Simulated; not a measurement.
# InGa5P6 and its competing phases

Theory: DFT PBE, scalar-relativistic, plane waves, PAW. All cells share a 420 eV cutoff and Γ-centred k meshes spaced at most about 0.3 Å⁻¹ (2π included). No spin polarisation.

Energies over the elements count from the elements' standard structures at the same level, with no fitted energy shifts. The references include black phosphorus.

All energies are static (0 K, no zero-point motion). The reference form of P is held partly by dispersion forces, which this level lacks.

The competitors are the elements and 7 reference phases of this chemical system (from databases or known types: GaP, In3Ga, InGa, InGa3, InGaP2, InP, InP3), relaxed at the same level; other known phases may be missing.

The candidate was reached from: In and Ga ordered on zinc blende sites.

```xyz
12
Lattice="3.9407 0.0000 0.0000 0.0000 3.9407 0.0000 0.0000 0.0000 16.7971" Properties=species:S:1:pos:R:3 pbc="T T T"
In    1.9703    1.9703    8.3986
Ga    0.0000    0.0000   11.3462
Ga    0.0000    0.0000    5.4509
Ga    1.9703    1.9703    2.7243
Ga    0.0000    0.0000    0.0000
Ga    1.9703    1.9703   14.0728
P     1.9703    0.0000    6.7999
P     0.0000    1.9703    4.0866
P     1.9703    0.0000    1.3620
P     0.0000    1.9703   15.4351
P     1.9703    0.0000   12.7105
P     0.0000    1.9703    9.9973
```

Question: Into what would it decompose?

Answer: Its formation energy is -0.388 eV/atom. The lowest competing mixture at this composition is this:

```json
{"phase": "GaP", "space group": "F-43m (No. 216)", "source": "Materials Project", "share of atoms": "0.8333", "ΔE_f (eV/atom)": "-0.432"}
{"phase": "InP", "space group": "F-43m (No. 216)", "source": "Materials Project", "share of atoms": "0.1667", "ΔE_f (eV/atom)": "-0.245"}
```

The mixture lies at -0.401 eV/atom, and the candidate lies 13 meV/atom above it. The candidate matches no cell in the subsets of the Crystallography Open Database and the Materials Project at hand. That margin is within the range where metastable phases are often made. Whether it is a true minimum wasn't tested by phonons.
